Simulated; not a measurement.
# La on Mg(0001): change of the work function

Wanted: Δφ(θ) for La/Mg(0001), starting from the fcc site.

Calculated with an electronic-structure code; plane-wave DFT, PBE, built-in PAW.

### 1. Starting point

The cell holds 4 atoms: 4 Mg. Its edges and angles: a = 3.210 Å, b = 3.210 Å, c = 25.820 Å, α = 90.0°, β = 90.0°, γ = 60.0°. Vacuum lies along c.

### 2. The clean slab

The bare slab comes first, as the zero from which every change is counted. The two lowest layers are held at bulk places and the upper ones relax. The dipole correction removes the false field that a one-sided slab makes across the periodic vacuum, so each face gets a flat vacuum level of its own.

input.yaml reads:

```yaml
crystal:
  lattice:
    - [3.21, 0.0, 0.0]
    - [1.605, 2.7799415461, 0.0]
    - [0.0, 0.0, 25.81956]
  atoms:
    - { symbol: Mg, position: [0.6666666667, 0.6666666667, 0.3485729424] }
    - { symbol: Mg, position: [0.0, 0.0, 0.4495243141] }
    - { symbol: Mg, position: [0.6666666667, 0.6666666667, 0.5504756859] }
    - { symbol: Mg, position: [0.0, 0.0, 0.6514270576] }
kpoints:
  mp_grid: { grid: [12, 12, 1] }
hamiltonian:
  xc: pbe
scf:
  occupations: { method: fermi_dirac, width: 0.1 }
  convergence: { dr2_threshold: 1.0e-08 }
efield:
  axis: 3
  dipole_correction: true
  ramp_position: 0.97
  ramp_width: 0.06
relax:
  f_tol: 0.02
  max_steps: 60
  constraints: [{ sites: [0, 1] }]
output:
  write_potential: true
  write_density: true
  volumetric_format: npy
```

Started as:

```bash
> dft run input.yaml --threads 4 --pin off --max-ram 16384MiB --backend cpu --events-out ev --progress --plain --runs-dir out
```

Numbers of over 12 decimals in the logs are rounded to 6 here.

The log of the run:

```text
Engine: dft, aarch64-unknown-linux-gnu
Pseudopotentials: kind: paw
Pseudopotential: Mg, paw, valence charge 10, recommended cutoff 420 eV (normal), Mg.paw
Functional definition: PBE
  parameter kappa = 0.804
  parameter beta = 0.066725
  exchange = pbe_x(kappa = kappa, mu = beta*pi^2/3)
  correlation = pbe_c(beta = beta)
Crystal: 4 atoms, lattice volume = 230.404 Å³
Basis set: ecut = 420 eV, 4575 PW (Γ), exchange–correlation on 48×48×360 points (8 copies of the dense FFT grid, shifted against one another)
Bands: 24, of which v1, the nominal top of the filled ones, is band 20 counted from 1 (19 counted from 0)
Symmetry: 6 space group operations
k-points: 19 of 144 (time reversal used)
Non-local potential: Mg, projectors of the file, l = 0: 3, l = 1: 2, l = 2: 1
PAW form: soft (Blöchl's): semilocal exchange-correlation on the pseudo side does not see the compensation charge
PAW one-centre angular grid: Mg, 110 points (default); XC on 64 Gauss nodes
Initial density: superposition of atomic densities (neutral atoms: chi_scale 0, normalization atom), corrected by the library's trained network
Initial wavefunctions: pseudopotential atomic-orbital guess
Functional: x = pbe(κ = 0.804, μ = 0.219515), c = pbe(β = 0.066725)
SCF iter   1: F=—  HF=-7694.613554 eV  |F-HF|=—  |Δ(HF+E_count)|=         —  Δρ=7.47e-4  dr2=5.39e-3  ethr=1.77e-3  p=0.000 e·Å  D=2.46e-14 V/Å  ΔV_dip=-0.00 eV  dr2_dipole=1.19e-8  V_vac-E_F(+/−)=3.79/3.79 eV  ⟨swp⟩=8.1  Hψ=2477  notcnv=0
efield: sawtooth ramp at fractional position 0.9700 (set: `efield.ramp_position`, or a place that a band, a saddle search or an elastic batch's reference lends), width 0.0600; the density the first Hamiltonian is built on has a dipole p = 0.000 e·Å; the dipole correction subtracts the counter field D = 2.46e-14 V/Å, which shifts the + side's vacuum level by -0.00 eV against the − side's; the planar-averaged density in the ramp window peaks in size at 1.5e-5 e/Å³
preconditioner: auto → LDOS  [metal: Δε(μ)=0.163 eV  Ē_g=4.548 eV  σ=0.100 eV  W_gap=0.39  n_scr=16 (ndim 8)  ℏωp=6.9 eV  f_vac=0.528  D(μ)=2.23/eV (n_scr^D=10)  β→1.0]
SCF iter   2: F=—  HF=-7694.613895 eV  |F-HF|=—  |Δ(HF+E_count)|=   3.41e-4  Δρ=2.82e-4  dr2=3.90e-4  ethr=1.35e-5  p=0.000 e·Å  D=1.21e-5 V/Å  ΔV_dip=-0.00 eV  dr2_dipole=1.36e-8  V_vac-E_F(+/−)=3.82/3.82 eV  ⟨swp⟩=2.1  Hψ=706  notcnv=0
SCF iter   3: F=—  HF=-7694.613927 eV  |F-HF|=—  |Δ(HF+E_count)|=   3.18e-5  Δρ=9.30e-5  dr2=4.23e-5  ethr=9.74e-7  p=-0.000 e·Å  D=-5.78e-8 V/Å  ΔV_dip=0.00 eV  dr2_dipole=1.56e-10  V_vac-E_F(+/−)=3.80/3.80 eV  ⟨swp⟩=2.3  Hψ=617  notcnv=0
SCF iter   4: F=—  HF=-7694.613950 eV  |F-HF|=—  |Δ(HF+E_count)|=   2.27e-5  Δρ=2.68e-5  dr2=4.91e-6  ethr=1.06e-7  p=-0.000 e·Å  D=-1.87e-7 V/Å  ΔV_dip=0.00 eV  dr2_dipole=4.57e-11  V_vac-E_F(+/−)=3.79/3.79 eV  ⟨swp⟩=2.0  Hψ=527  notcnv=0
SCF iter   5: F=—  HF=-7694.613928 eV  |F-HF|=—  |Δ(HF+E_count)|=   2.16e-5  Δρ=6.90e-6  dr2=4.91e-7  ethr=1.23e-8  p=-0.000 e·Å  D=-1.87e-7 V/Å  ΔV_dip=0.00 eV  dr2_dipole=4.51e-11  V_vac-E_F(+/−)=3.79/3.79 eV  ⟨swp⟩=2.1  Hψ=509  notcnv=0
SCF iter   6: F=—  HF=-7694.613928 eV  |F-HF|=—  |Δ(HF+E_count)|=   2.89e-7  Δρ=1.60e-6  dr2=2.03e-8  ethr=1.23e-9  p=-0.000 e·Å  D=-9.95e-8 V/Å  ΔV_dip=0.00 eV  dr2_dipole=1.03e-12  V_vac-E_F(+/−)=3.79/3.79 eV  ⟨swp⟩=2.0  Hψ=530  notcnv=0
SCF iter   7: F=-7694.613928 eV  HF=-7694.613928 eV  |F-HF|=7.70e-10  |Δ(HF+E_count)|=   7.81e-9  Δρ=3.80e-7  dr2=3.37e-10  ethr=2.50e-11  p=-0.000 e·Å  D=-9.49e-9 V/Å  ΔV_dip=0.00 eV  dr2_dipole=6.65e-13  V_vac-E_F(+/−)=3.79/3.79 eV  ⟨swp⟩=8.7  Hψ=2636  notcnv=0
SCF 1 converged in 7 iterations: F = -7694.613928 eV  dr2 = 3.37e-10
  greatest PAW one-centre occupation: 1.000 electrons in one spin orbital (limit 2), on the Mg atom at site 2 (counted from 0), in its partial waves of l = 0
relax step   1: F+E_penalty+E_count = -7694.61392834 eV  Δ(F+E_penalty+E_count) = +0.000e0 eV  max|allowed force component| = 4.415e-2 eV/Å  Δτ_max = 0.0000 Å  (7 SCF iters, accepted)
Initial density: handed on by an earlier stage of this run
Initial wavefunctions: those handed on with the density
iter 1 solved again at ethr=7.55e-6 eV; its pass at ethr=3.10e-3 eV (dr2=3.02e-3 eV) is discarded
SCF iter   1: F=—  HF=-7694.614720 eV  |F-HF|=—  |Δ(HF+E_count)|=         —  Δρ=2.19e-4  dr2=9.85e-4  ethr=7.55e-6  p=-0.000 e·Å  D=-2.58e-8 V/Å  ΔV_dip=0.00 eV  dr2_dipole=5.18e-5  V_vac-E_F(+/−)=3.79/3.79 eV  ⟨swp⟩=2.3  Hψ=1585  notcnv=0
efield: sawtooth ramp at fractional position 0.9700 (set: `efield.ramp_position`, or a place that a band, a saddle search or an elastic batch's reference lends), width 0.0600; the density the first Hamiltonian is built on has a dipole p = -0.000 e·Å; the dipole correction subtracts the counter field D = -2.58e-8 V/Å, which shifts the + side's vacuum level by +0.00 eV against the − side's; the planar-averaged density in the ramp window peaks in size at 3.7e-7 e/Å³
preconditioner: auto → LDOS  [metal: Δε(μ)=0.173 eV  Ē_g=4.535 eV  σ=0.100 eV  W_gap=0.41  n_scr=16 (ndim 8)  ℏωp=6.9 eV  f_vac=0.529  D(μ)=2.24/eV (n_scr^D=10)  β→1.0]
SCF iter   2: F=—  HF=-7694.614661 eV  |F-HF|=—  |Δ(HF+E_count)|=   5.90e-5  Δρ=7.35e-5  dr2=3.77e-5  ethr=2.46e-6  p=-0.000 e·Å  D=-6.75e-5 V/Å  ΔV_dip=0.00 eV  dr2_dipole=1.71e-6  V_vac-E_F(+/−)=3.79/3.79 eV  ⟨swp⟩=2.0  Hψ=503  notcnv=0
SCF iter   3: F=—  HF=-7694.614690 eV  |F-HF|=—  |Δ(HF+E_count)|=   2.95e-5  Δρ=2.08e-5  dr2=3.89e-6  ethr=9.43e-8  p=0.000 e·Å  D=9.60e-5 V/Å  ΔV_dip=-0.00 eV  dr2_dipole=1.73e-10  V_vac-E_F(+/−)=3.79/3.79 eV  ⟨swp⟩=2.0  Hψ=776  notcnv=0
SCF iter   4: F=—  HF=-7694.614664 eV  |F-HF|=—  |Δ(HF+E_count)|=   2.60e-5  Δρ=5.71e-6  dr2=4.02e-7  ethr=9.73e-9  p=0.000 e·Å  D=1.11e-4 V/Å  ΔV_dip=-0.00 eV  dr2_dipole=1.70e-8  V_vac-E_F(+/−)=3.79/3.79 eV  ⟨swp⟩=2.0  Hψ=522  notcnv=0
SCF iter   5: F=-7694.614664 eV  HF=-7694.614664 eV  |F-HF|=2.90e-9  |Δ(HF+E_count)|=   3.01e-8  Δρ=1.43e-6  dr2=7.83e-9  ethr=2.50e-11  p=0.000 e·Å  D=1.31e-4 V/Å  ΔV_dip=-0.00 eV  dr2_dipole=1.09e-9  V_vac-E_F(+/−)=3.79/3.79 eV  ⟨swp⟩=7.8  Hψ=2951  notcnv=0
SCF 2 converged in 5 iterations: F = -7694.614664 eV  dr2 = 7.83e-9
  greatest PAW one-centre occupation: 1.000 electrons in one spin orbital (limit 2), on the Mg atom at site 1 (counted from 0), in its partial waves of l = 0
relax step   2: F+E_penalty+E_count = -7694.61466413 eV  Δ(F+E_penalty+E_count) = -7.358e-4 eV  max|allowed force component| = 1.544e-2 eV/Å  Δτ_max = 0.0287 Å  (5 SCF iters, accepted)
NSCF: frozen V_eff on 19 k-points
the band table was solved once a step of the walk had ended and its energy, with any forces and stress, was formed, with the checks that follow a solve (2497 applications of the Hamiltonian). They found nothing against the state; the energy, forces and stress were not computed again (output.eigenvalues in the input reference)
WARN: The output density's exchange-correlation potential varies sharply where the density is thin. Do not read a vacuum level from v_tot or v_xc, or from such a field of the output density. On a cell that repeats whose density bears no net charge and no dipole along the vacuum's axis use v_es (v_loc + v_h of the components); under efield.dipole_correction with no amplitude use v_es + v_field, which holds any externa [...]
SCF converged after 5 iterations
Free energy (F): -7694.614664 eV
Harris-Foulkes:  -7694.614664 eV  (|F-HF|=2.90e-9)
Internal energy: -7694.543245 eV  (E = F + TS)
E sigma→0 (E₀):  -7694.578954 eV
Entropy (-TS):   -0.071420 eV (-17.855 meV/atom)
Fermi energy:    0.029478 eV
Dipole field:    D = 0.000172 V/Å  (p = 0.000219 e·Å, saw-weighted, corrected)
Work function:   Φ+ = 3.7873 eV   Φ− = 3.7918 eV
Levels:          The Fermi level and band energies are counted from a zero that moves with the ramp; work functions are not
--- Per-component energies (eV) ---
  E_band       = -1655.090313
  E_kinetic    = 297.500953
  E_local      = -32041.579238  (includes V_loc(G=0)·N_el)
  E_nonlocal   = 383.077103
  E_hartree    = 14982.417456
  E_xc         = -112.093321
  E_vxc        = -144.525410  (∫ρ·V_xc dr)
  E_paw        = -1170.697246  (= ΣΔE_a)
  E_vpaw       = -114.398191  (= ΣTr[D̂ρ^β])
  E_aug_tail   = -0.000015  (compensation charges beyond the density's cutoff)
  E_efield     = 0.000000  (sawtooth field / dipole correction)
  E_vefield    = -0.000058  (∫n·V_field dr)
  E_ewald      = 9966.831063
  E_smearing   = -0.071420  (= −TS)
  E_closure    = -0.000000  (closes the sum)
  Σ components = -7694.614664   (vs F -7694.614664, Δ=0.00e0)
--- Forces (eV/Å), atoms counted from 1 ---
  atom   1  Mg    -0.00000000     0.00000000    -0.04352536
  atom   2  Mg     0.00000000    -0.00000000     0.03942650
  atom   3  Mg    -0.00000000     0.00000000    -0.01135302
  atom   4  Mg     0.00000000    -0.00000000     0.01543563
  max |Σ_I F_I| component: 1.63e-5 eV/Å
--- Band table (eV; the first three rows and the last of 19) ---
  k-point 0: bands = [... 16 lower, -6.5118, -5.7358, -4.4563, -2.7079, -0.9499, 1.2324, 2.8336, 3.6962]
  k-point 1: bands = [... 16 lower, -6.3761, -5.6010, -4.3227, -2.5750, -0.8237, 1.3598, 2.9633, 3.8279]
  k-point 2: bands = [... 16 lower, -5.9704, -5.1979, -3.9232, -2.1781, -0.4451, 1.7374, 3.3475, 4.2198]
  k-point 18: bands = [... 16 lower, -0.2640, -0.2571, -0.2503, 0.4095, 0.4203, 0.4303, 1.5893, 2.1911]
--- Relaxed structure (2 steps of the walk, 2 accepted, 0 SCFs on fresh bases) ---
  F+E_penalty+E_count = -7694.61466413 eV   max|allowed force component| = 1.544e-2 eV/Å
  atoms:
    - { symbol: Mg, position: [0.666667, 0.666667, 0.348573] }
    - { symbol: Mg, position: [0.0, 0.0, 0.449524] }
    - { symbol: Mg, position: [0.666667, 0.666667, 0.550673] }
    - { symbol: Mg, position: [0, 0, 0.652538] }
```

Elapsed: 4.4 s, on 4 threads of Arm Neoverse V1, shared host; peak memory 0.47 GiB.

The steps of the relaxation:

```csv
step,energy less that of the first step (eV),largest force component (eV/Å)
1,0.0000,0.0442
2,-0.0007,0.0154
```

Forces are held to the 6 operations that the run works with; a distortion that breaks them can't arise in this run.

The atoms that moved most (Å):

```
atom     dx     dy     dz  length
 Mg4  0.000  0.000  0.029   0.029
 Mg3  0.000  0.000  0.005   0.005
```

Final coordinates:

```xyz
4
Lattice="3.2100 0.0000 0.0000 1.6050 2.7799 0.0000 0.0000 0.0000 25.8196" Properties=species:S:1:pos:R:3
Mg    3.2100    1.8533    9.0000
Mg    0.0000    0.0000   11.6065
Mg    3.2100    1.8533   14.2181
Mg    0.0000    0.0000   16.8482
```

Numbers from this step:

* energy at zero smearing: -7694.5790 eV
* work function, upper face: 3.787 eV
* dipole along the normal: 2.19e-4 e·Å

Running mean over 2.60652 Å of the planar mean; the ramp of the sawtooth is left out. Table of electron's electrostatic potential energy less the Fermi level by z:

z (Å), electron's electrostatic potential energy less the Fermi level (eV) and a bar from the least value:
```
      3.5       3.79 ##############################
      4.0       3.79 ##############################
      4.5       3.79 ##############################
      5.0       3.78 ##############################
      5.5       3.74 ##############################
      6.0       3.64 #############################
      6.5       3.35 ############################
      7.0       2.60 #########################
      7.5       0.69 ##################
      8.0      -2.09 ########
      8.5      -3.58 ##
      9.0      -4.02 
      9.5      -4.07 
     10.0      -4.04 
     10.5      -4.02 
     11.0      -4.01 
     11.5      -4.00 
     12.0      -3.99 
     12.5      -3.98 
     13.0      -3.98 
     13.5      -3.99 
     14.0      -4.00 
     14.5      -3.99 
     15.0      -3.95 
     15.5      -3.89 #
     16.0      -3.97 
     16.5      -4.06 
     17.0      -3.95 
     17.5      -3.30 ###
     18.0      -1.31 ###########
     18.5       1.45 #####################
     19.0       2.90 ###########################
     19.5       3.47 #############################
     20.0       3.68 ##############################
     20.5       3.75 ##############################
     21.0       3.78 ##############################
     21.5       3.78 ##############################
     22.0       3.79 ##############################
     22.5       3.79 ##############################
```

The relaxation took 2 steps and lowered the energy by 7.4e-4 eV; the largest force on the free atoms ends at 0.015 eV/Å.

The work function of the upper face is 3.79 eV.

(Part 1 of 3 ends here.)

[Logs are printed without paths, hosts, clocks, repeated set-up lines and the standing remarks that a program may print on its own settings, such as how far it seeks lower states.]

[Hosts, paths, dates, database ids (printed as entryN), source tags and the programs' standing remarks are cut or masked in the printed files.]

[Maps of the electrostatic potential energy from the program leave out the sawtooth potential of an applied field or a dipole correction, so their vacuum need not be flat; planar profiles and work functions include it.]
